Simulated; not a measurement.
Level of theory: DFT PBE, scalar-relativistic, plane waves, PAW. All cells share a 420 eV cutoff and Γ-centred k meshes spaced at most about 0.3 Å⁻¹ (about 0.25 or finer for metals, 2π included). Spin is collinear in cells that carry moments; the others ran without spin or lost their moments.

All energies are static (0 K, no zero-point motion).

Two relaxed structures of Al2V3N5:

A. (opposed, unequal moments (V +0.6, V -0.3 μB) on the magnetic atoms, averaged by element; signs in the order of the file 0 0 + + − 0 0 0 0 0)

```xyz
10
Lattice="-1.4447 1.4447 10.4083 1.4447 -1.4447 10.4083 1.4447 1.4447 -10.4083" Properties=species:S:1:pos:R:3 pbc="T T T"
Al    0.0000    0.0000   14.5915
Al    0.0000    0.0000    6.2250
V     0.0000    0.0000   18.8417
V     0.0000    0.0000    1.9748
V     0.0000    0.0000   10.4083
N     0.0000    0.0000    0.0000
N     0.0000    0.0000   12.5553
N     0.0000    0.0000    4.1845
N     0.0000    0.0000   16.6320
N     0.0000    0.0000    8.2612
```

B. (no moments)

```xyz
10
Lattice="2.7805 0.0000 0.0000 -1.3903 2.4080 0.0000 0.0000 0.0000 13.0375" Properties=species:S:1:pos:R:3 pbc="T T T"
Al    1.3903    0.8027   11.7494
Al    1.3903    0.8027    1.2881
V     1.3903    0.8027    9.1489
V     1.3903    0.8027    3.8886
V     1.3903    0.8027    6.5187
N     0.0000    1.6053   10.4680
N     0.0000    1.6053    0.0000
N     0.0000    1.6053    2.5695
N     0.0000    1.6053    5.2019
N     0.0000    1.6053    7.8356
```

Problem. Which is lower in energy, and by how much?

Solution. A is lower, by 122 meV/atom. A has Al and V ordered on rock salt sites, space group I4/mmm (No. 139), 8.7 Å³/atom and no gap on its mesh; B has Al and V ordered on tungsten carbide sites, space group P-6m2 (No. 187), 8.7 Å³/atom and no gap. Counting N atoms around Al and V (those within 1.25 times the shortest such distance or 1.15 times the sum of covalent radii, 1.27 where that leaves under three), A and B both have Al 6, V 6. Their magnetic states differ too, which can make part of the margin. Both come from invented guesses.

The magnetic state reached may not be the lowest. Cells relaxed within their symmetry can be saddle points. Some types were kept out of the candidates beforehand, so the set may lack a known form.
